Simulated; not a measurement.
**Relaxation: Sr2YTaO6**

input.yaml:

```yaml
crystal:
  lattice:
    - [0.0, 4.079747, 4.079747]
    - [4.079747, 0.0, 4.079747]
    - [4.079747, 4.079747, 0.0]
  atoms:
    - { symbol: "Y", position: [0.0, 0.0, 0.0] }
    - { symbol: Ta, position: [0.5, 0.5, 0.5] }
    - { symbol: Sr, position: [0.25, 0.25, 0.25] }
    - { symbol: Sr, position: [0.75, 0.75, 0.75] }
    - { symbol: O, position: [0.74, 0.26, 0.26] }
    - { symbol: O, position: [0.26, 0.74, 0.26] }
    - { symbol: O, position: [0.26, 0.74, 0.74] }
    - { symbol: O, position: [0.74, 0.26, 0.74] }
    - { symbol: O, position: [0.26, 0.26, 0.74] }
    - { symbol: O, position: [0.74, 0.74, 0.26] }
  symmetry: { tolerance: 0.0003 }
kpoints:
  mp_grid: { grid: [6, 6, 6], shift: [0, 0, 0] }
magnetization:
  spin_polarized: false
scf:
  occupations: { method: cold, width: 0.048 }
  lower_state_search: "off"
hamiltonian:
  pseudopotentials: { kind: paw }
  xc: pbe
basis:
  ecutwfc: 420
  fft_grid_basis: typed
relax:
  max_steps: 80
  f_tol: 0.03
output:
  forces: true
  stress: true
  eigenvalues: true
  bader: true
  populations: true
  elf: true
  write_potential: true
  volumetric_format: npy
  dos:
    e_range: [-12, 8]
    de: 0.05
    projected: { site_lists: { O: [O], Sr: [Sr], Ta: [Ta], "Y": ["Y"] } }
checkpoint:
  read: saved_state
```

Run with:

```bash
dft run input.yaml --threads 2 --pin off --max-ram 3584MiB --backend cpu --events-out ev --progress --plain --runs-dir out
```

Origin of the cell: a known structure type with other elements, at an estimated volume, so it need not be a known compound.

The saved state is a converged single point of the same cell.

Steps:

```
step  ΔF (meV/atom)  max force component (eV/Å)  SCF iterations  step was
   1            0.0                       0.490               5  accepted
   2           -1.2                       0.190               4  accepted
   3           -1.4                       0.000               3  accepted
   4           -1.4                       0.000               3  accepted
```

Step 1, with forces in eV/Å:

```xyz
10
Lattice="0.000 4.080 4.080 4.080 0.000 4.080 4.080 4.080 0.000" Properties=species:S:1:pos:R:3:forces:R:3 pbc="T T T" step=1
Y     0.000    0.000    0.000    0.000    0.000    0.000
Ta    4.080    4.080    4.080    0.000    0.000    0.000
Sr    2.040    2.040    2.040    0.000    0.000    0.000
Sr    6.120    6.120    6.120    0.000    0.000    0.000
O     2.121    4.080    4.080    0.490    0.000    0.000
O     4.080    2.121    4.080    0.000    0.490    0.000
O     6.038    4.080    4.080   -0.490    0.000    0.000
O     4.080    6.038    4.080    0.000   -0.490    0.000
O     4.080    4.080    2.121    0.000    0.000    0.490
O     4.080    4.080    6.038    0.000    0.000   -0.490
```

Step 2, with forces in eV/Å:

```xyz
10
Lattice="0.000 4.080 4.080 4.080 0.000 4.080 4.080 4.080 0.000" Properties=species:S:1:pos:R:3:forces:R:3 pbc="T T T" step=2
Y     0.000    0.000    0.000    0.000    0.000    0.000
Ta    4.080    4.080    4.080    0.000    0.000    0.000
Sr    2.040    2.040    2.040    0.000    0.000    0.000
Sr    6.120    6.120    6.120    0.000    0.000    0.000
O     2.135    4.080    4.080   -0.190    0.000    0.000
O     4.080    2.135    4.080    0.000   -0.190    0.000
O     6.025    4.080    4.080    0.190    0.000    0.000
O     4.080    6.025    4.080    0.000    0.190    0.000
O     4.080    4.080    2.135    0.000    0.000   -0.190
O     4.080    4.080    6.025    0.000    0.000    0.190
```

Step 4, with forces in eV/Å:

```xyz
10
Lattice="0.000 4.080 4.080 4.080 0.000 4.080 4.080 4.080 0.000" Properties=species:S:1:pos:R:3:forces:R:3 pbc="T T T" step=4
Y     0.000    0.000    0.000    0.000    0.000    0.000
Ta    4.080    4.080    4.080    0.000    0.000    0.000
Sr    2.040    2.040    2.040    0.000    0.000    0.000
Sr    6.120    6.120    6.120    0.000    0.000    0.000
O     2.131    4.080    4.080    0.000    0.000    0.000
O     4.080    2.131    4.080    0.000    0.000    0.000
O     6.029    4.080    4.080    0.000    0.000    0.000
O     4.080    6.029    4.080    0.000    0.000    0.000
O     4.080    4.080    2.131    0.000    0.000    0.000
O     4.080    4.080    6.029    0.000    0.000    0.000
```

* Free energy lowered by: 1.4 meV/atom
* Final pressure: 15.02 GPa
* Relaxation steps listed: 4
* Gap on the mesh: 3.67 eV

Caveats: no spin-orbit coupling, though heavy elements are present; the SCF threshold is looser than advised for a stress; the relaxation held the start's symmetry, so the end may be a saddle point.

It ran for 60 s on 2 threads of Intel(R) Xeon(R) Platinum 8375C CPU @ 2.90GHz (Ice Lake) (shared host), peak memory 0.57 GiB, from a saved density.
